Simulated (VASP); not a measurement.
# CdTe (F-43m) in VASP: further runs

The runs below take CdTe through relaxation of the atoms, with r2SCAN.

Program: VASP 6.6.1. These are calculated values, not measurements. Logs are shortened: lines on timing, memory, paths and dates and some standing lists are left out, and cuts for length are marked.

**What was measured.**

From a printed reference work, data compilation, for a bulk crystal of CdTe at 0 K: band gap 1.607 eV.

The runs below are set against these values where they give the same quantity.

## 1. The cell of the first run

The structure is cubic, space group F-43m (No. 216). Conventional cell: a = 6.469 Å, b = 6.469 Å, c = 6.469 Å, α = 90.00°, β = 90.00°, γ = 90.00°. Cd (site symmetry -43m) has 4 Te at 2.80 Å within 3.7 Å. Te (site symmetry -43m) has 4 Cd at 2.80 Å within 3.7 Å.

## 2. Relaxation of the atoms, r2SCAN

Input file POSCAR:

```
CdTe
1.0
    0.0000000000      3.2342920700      3.2342920700
    3.2342920700      0.0000000000      3.2342920700
    3.2342920700      3.2342920700      0.0000000000
Cd Te
1 1
Direct
    0.0000000000      0.0000000000      0.0000000000
    0.2500000000      0.2500000000      0.2500000000
```

Input file INCAR.step1:

```
SYSTEM = CdTe
PREC = Accurate
ENCUT = 520
ISMEAR = -1
SIGMA = 0.02
LREAL = .FALSE.
LASPH = .TRUE.
NELM = 80
GGA = PE
ALGO = Normal
EDIFF = 1E-4
LWAVE = .TRUE.
LCHARG = .FALSE.
```

Input file INCAR.step2:

```
SYSTEM = CdTe
PREC = Accurate
ENCUT = 520
EDIFF = 1E-7
ISMEAR = -1
SIGMA = 0.02
LREAL = .FALSE.
LASPH = .TRUE.
NELM = 80
ALGO = Normal
ISIF = 2
LWAVE = .FALSE.
LCHARG = .FALSE.
METAGGA = R2SCAN
LMIXTAU = .TRUE.
IBRION = 2
NSW = 50
EDIFFG = -0.01
ISTART = 1
```

Input file KPOINTS:

```
Automatic mesh
0
G
  8 8 8
  0 0 0
```

Potentials or basis: VASP PAW PBE potentials, release 64 (Cd, Te).

On the command line:

```bash
cat potpaw_PBE.64/Cd/POTCAR potpaw_PBE.64/Te/POTCAR > POTCAR
cp INCAR.step1 INCAR
mpirun -np 1 vasp_std > vasp.out
cp INCAR.step2 INCAR
mpirun -np 1 vasp_std > vasp.out
```

OUTCAR:

```text
SYSTEM = CdTe
   PREC = Accurate
   ENCUT = 520
   EDIFF = 1E-7
   ISMEAR = -1
   LREAL = .FALSE.
   LASPH = .TRUE.
   NELM = 80
   ISIF = 2
   METAGGA = R2SCAN
   IBRION = 2
   NSW = 50
   EDIFFG = -0.01
   ISTART = 1

 ion  position               nearest neighbor table
   1  0.000  0.000  0.000-   2 2.80   2 2.80   2 2.80   2 2.80
   2  0.250  0.250  0.250-   1 2.80   1 2.80   1 2.80   1 2.80

  LATTYP: Found a face centered cubic cell.
 ALAT       =     6.4685841400

  Lattice vectors:

 A1 = (   0.0000000000,   3.2342920700,   3.2342920700)
 A2 = (   3.2342920700,   0.0000000000,   3.2342920700)
 A3 = (   3.2342920700,   3.2342920700,   0.0000000000)

Analysis of symmetry for initial positions (statically):
=====================================================================
 Subroutine PRICEL returns:
 Original cell was already a primitive cell.

 Routine SETGRP: Setting up the symmetry group for a
 face centered cubic supercell.

 Subroutine GETGRP returns: Found 24 space group operations
 (whereof 24 operations were pure point group operations)
 out of a pool of 48 trial point group operations.

The static configuration has the point symmetry T_d .

Analysis of symmetry for dynamics (positions and initial velocities):
=====================================================================
 Subroutine PRICEL returns:
 Original cell was already a primitive cell.

 Routine SETGRP: Setting up the symmetry group for a
 face centered cubic supercell.

 Subroutine GETGRP returns: Found 24 space group operations
 (whereof 24 operations were pure point group operations)
 out of a pool of 48 trial point group operations.

The dynamic configuration has the point symmetry T_d .

 Subroutine INISYM returns: Found 24 space group operations
 (whereof 24 operations are pure point group operations),
 and found     1 'primitive' translations

----------------------------------------------------------------------------------------

                                     Primitive cell

  volume of cell :      67.6656

  direct lattice vectors                    reciprocal lattice vectors
     0.000000000  3.234292070  3.234292070    -0.154593336  0.154593336  0.154593336
     3.234292070  0.000000000  3.234292070     0.154593336 -0.154593336  0.154593336
     3.234292070  3.234292070  0.000000000     0.154593336  0.154593336 -0.154593336

  length of vectors
     4.573979710  4.573979710  4.573979710     0.267763512  0.267763512  0.267763512

  position of ions in fractional coordinates (direct lattice)
     0.000000000  0.000000000  0.000000000
     0.250000000  0.250000000  0.250000000

  ion indices of the primitive-cell ions
   primitive index   ion index
                 1           1
                 2           2

----------------------------------------------------------------------------------------

 KPOINTS: Automatic mesh

Automatic generation of k-mesh.
 Grid dimensions read from file:
 generate k-points for:    8    8    8

 Generating k-lattice:

  Cartesian coordinates                     Fractional coordinates (reciprocal lattice)
    -0.019324167  0.019324167  0.019324167     0.125000000  0.000000000  0.000000000
     0.019324167 -0.019324167  0.019324167     0.000000000  0.125000000  0.000000000
     0.019324167  0.019324167 -0.019324167     0.000000000  0.000000000  0.125000000

  Length of vectors
     0.033470439  0.033470439  0.033470439

  Shift w.r.t. Gamma in fractional coordinates (k-lattice)
     0.000000000  0.000000000  0.000000000

 Subroutine IBZKPT returns following result:
 ===========================================

 Found     29 irreducible k-points:

 Following reciprocal coordinates:
            Coordinates               Weight
  0.000000  0.000000  0.000000      1.000000
  0.125000  0.000000  0.000000      8.000000
  0.250000  0.000000  0.000000      8.000000
  0.375000  0.000000  0.000000      8.000000
  0.500000  0.000000  0.000000      4.000000
  0.125000  0.125000  0.000000      6.000000
[... 16 lines left out ...]
  0.500000  0.250000  0.125000     48.000000
 -0.375000  0.250000  0.125000     24.000000
 [... further k-points ...]
   k-points           NKPTS =     29   k-points in BZ     NKDIM =     29   number of bands    NBANDS=     13
   number of dos      NEDOS =    301   number of ions     NIONS =      2
   total plane-waves  NPLWV =  46656
   dimension x,y,z NGX =    36 NGY =   36 NGZ =   36
   dimension x,y,z NGXF=    72 NGYF=   72 NGZF=   72
   ions per type =               1   1
   NGX,Y,Z   is equivalent  to a cutoff of  13.08, 13.08, 13.08 a.u.
   NGXF,Y,Z  is equivalent  to a cutoff of  26.17, 26.17, 26.17 a.u.
 SYSTEM =  CdTe
   PREC   = accura    normal or accurate (medium, high low for compatibility)
   ISTART =      1    job   : 0-new  1-cont  2-samecut
   ICHARG =      0    charge: 1-file 2-atom 10-const
   ISPIN  =      1    spin polarized calculation?
   LNONCOLLINEAR =      F non collinear calculations
   LSORBIT =      F    spin-orbit coupling
   LASPH  =      T    aspherical Exc in radial PAW
   ENCUT  =  520.0 eV  38.22 Ry    6.18 a.u.   8.50  8.50  8.50*2*pi/ulx,y,z
   NELM   =     80;   NELMIN=  2; NELMDL=  0     # of ELM steps
   EDIFF  = 0.1E-06   stopping-criterion for ELM
   LREAL  =      F    real-space projection
   EDIFFG = -.1E-01   stopping-criterion for IOM
   NSW    =     50    number of steps for IOM
   IBRION =      2    ionic relax: 0-MD 1-quasi-New 2-CG
   NFREE  =      1    steps in history (QN), initial steepest desc. (CG)
   ISIF   =      2    stress and relaxation
   ISYM   =      2    0-nonsym 1-usesym 2-fastsym
   POTIM  = 0.5000    time-step for ionic-motion
   TEBEG  =    0.0;   TEEND  =   0.0 temperature during run
   PSTRESS=    0.0 pullay stress
   NELECT =      18.0000    total number of electrons
   NUPDOWN=      -1.0000    fix difference up-down
   EMIN   =  10.00;   EMAX   =-10.00  energy-range for DOS
   EFERMI =   0.00;   METHOD = LEGACY
   ISMEAR =    -1;   SIGMA  =   0.02  broadening in eV -4-tet -1-fermi 0-gaus
   EFERMI_NEDOS =   21; number of points for ismear=-14 and -15
   IALGO  =     38    algorithm
   IMIX   =      4    mixing-type and parameters
     AMIX     =   0.40;   BMIX     =  1.00
     AMIX_MAG =   1.60;   BMIX_MAG =  1.00
  volume/ion in A,a.u.               =      33.83       228.31
  Fermi-wavevector in a.u.,A,eV,Ry     =   1.052874  1.989643 15.082654  1.108544
  Thomas-Fermi vector in A             =   2.187974
   LORBIT       =      0    0 simple, 1 ext, 2 COOP (PROOUT), +10 PAW based schemes
   METAGGA = R2SCAN    functional components
   LHFCALC =     F    Hartree Fock is set to
   AEXX    =    0.0000 exact exchange contribution
   IVDW    =     0    specifies the selected vdW correction
   LEPSILON=     F    determine dielectric tensor
   LRPA    =     F    only Hartree local field effects (RPA)
 conjugate gradient relaxation of ions
 non-spin polarized calculation
  energy-cutoff  :      520.00
  volume of cell :       67.67
 maximum number of plane-waves:      1841
 NGX is ok and might be reduce to    36

 number of electron      17.9999995 magnetization

 Free energy of the ion-electron system (eV)
  ---------------------------------------------------
  ext. energy  EPLUGINS =         0.00000000
  ---------------------------------------------------
  free energy    TOTEN  =       -46.62767879 eV

  energy without entropy =      -46.62767879  energy(sigma->0) =      -46.62767879

 E-fermi :   2.5544     XC(G=0):  -9.1313

 val. band max:        2.1540208953   @ k =   0.0000   0.0000   0.0000
 cond. band min:       3.4464959797   @ k =   0.0000   0.0000   0.0000
 fundamental gap:      1.2924750844
 Fermi energy:         2.5543560263

 k-point     1 :       0.0000    0.0000    0.0000
  band No.  band energies     occupation
      1      -9.4095      2.00000
      2      -6.4267      2.00000
      3      -6.4267      2.00000
      4      -6.4267      2.00000
      5      -6.1369      2.00000
      6      -6.1369      2.00000
      7       2.1540      2.00000
      8       2.1540      2.00000
      9       2.1540      2.00000
     10       3.4465      0.00000
     11       7.1795      0.00000
     12       7.1795      0.00000
     13       7.1795      0.00000

 k-point     2 :       0.1250    0.0000    0.0000
  band No.  band energies     occupation
      1      -9.3482      2.00000
      2      -6.4147      2.00000
      3      -6.4147      2.00000
      4      -6.3767      2.00000
      5      -6.1377      2.00000
      6      -6.1377      2.00000
      7       0.9958      2.00000
      8       2.0133      2.00000
      9       2.0133      2.00000
     10       4.2488      0.00000
     11       7.1494      0.00000
     12       7.3986      0.00000
     13       7.3986      0.00000

 k-point     3 :       0.2500    0.0000    0.0000
  band No.  band energies     occupation
      1      -9.1999      2.00000
      2      -6.3878      2.00000
      3      -6.3878      2.00000
      4      -6.2094      2.00000
      5      -6.1371      2.00000
      6      -6.1371      2.00000
      7      -0.5779      2.00000
      8       1.7134      2.00000
      9       1.7134      2.00000
     10       4.5887      0.00000
     11       7.7369      0.00000
     12       7.7369      0.00000
     13       7.9572      0.00000
[... 305 lines left out ...]
 k-point    23 :       0.5000    0.2500    0.1250
  band No.  band energies     occupation
      1      -8.9780      2.00000
      2      -6.3348      2.00000
      3      -6.3243      2.00000
      4      -6.1663      2.00000
      5      -6.1264      2.00000
      6      -5.8050      2.00000
      7      -1.7743      2.00000
      8       0.1578      2.00000
      9       1.0014      2.00000
     10       5.8323      0.00000
     11       7.0697      0.00000
     12       8.0154      0.00000
     13       9.3748      0.00000

 k-point    24 :      -0.3750    0.2500    0.1250
  band No.  band energies     occupation
      1      -8.9322      2.00000
      2      -6.3282      2.00000
      3      -6.3167      2.00000
      4      -6.1534      2.00000
      5      -6.1310      2.00000
      6      -5.6551      2.00000
      7      -2.1680      2.00000
      8       0.0368      2.00000
      9       0.8455      2.00000
     10       5.8131      0.00000
     11       7.0719      0.00000
     12       8.5873      0.00000
     13       9.8276      0.00000

 [... further k-points ...]
[... 5 lines left out ...]
  --------------------------------------------------------------------------------------
  -------------------------------------------------------------------------------------
  Total        0.8247742      0.8247742      0.8247742     -0.0000000     -0.0000000     -0.0000000
  in kB       19.5289063     19.5289063     19.5289063     -0.0000000     -0.0000000     -0.0000000
  external PRESSURE =      19.5289063 kB  Pullay stress =       0.0000000 kB

 VOLUME and BASIS-vectors are now :
 -----------------------------------------------------------------------------
  energy-cutoff  :      520.00
  volume of cell :       67.67
      direct lattice vectors                 reciprocal lattice vectors
     0.000000000  3.234292070  3.234292070    -0.154593336  0.154593336  0.154593336
     3.234292070  0.000000000  3.234292070     0.154593336 -0.154593336  0.154593336
     3.234292070  3.234292070  0.000000000     0.154593336  0.154593336 -0.154593336

 POSITION                                       TOTAL-FORCE (eV/Angst)
 -----------------------------------------------------------------------------------
      0.00000      0.00000      0.00000         0.000000      0.000000      0.000000
      1.61715      1.61715      1.61715        -0.000000     -0.000000     -0.000000
 -----------------------------------------------------------------------------------
    total drift:                               -0.000001     -0.000001     -0.000001

  FREE ENERGIE OF THE ION-ELECTRON SYSTEM (eV)
  ---------------------------------------------------
  free  energy   TOTEN  =       -46.6276787923 eV

  energy  without entropy=      -46.6276787923  energy(sigma->0) =      -46.62767879

 reached required accuracy - stopping structural energy minimisation
```

It took 67 s on 1 thread of Intel Xeon Platinum 8488C (Sapphire Rapids), shared host; peak memory 0.22 GiB.

Results:

```
Free energy             : -46.6277 eV
Pressure after relaxing : 2.0 GPa
Band gap on the k mesh  : 1.29 eV
```

Final structure:
```xyz
2
Lattice="0.0000 3.2343 3.2343 3.2343 0.0000 3.2343 3.2343 3.2343 0.0000" Properties=species:S:1:pos:R:3 pbc="T T T"
Cd    0.0000    0.0000    0.0000
Te    1.6171    1.6171    1.6171
```

Caveat: the relaxation stopped at its first step, so nothing moved; the PAW data sets were made with another functional, which shifts forces and pressure a little; spin-orbit coupling is left out, which moves the levels of the heavy elements. r2SCAN opens gaps a little over a GGA but as a rule still falls short of measured ones.

(Part 1 of 2 ends here.)
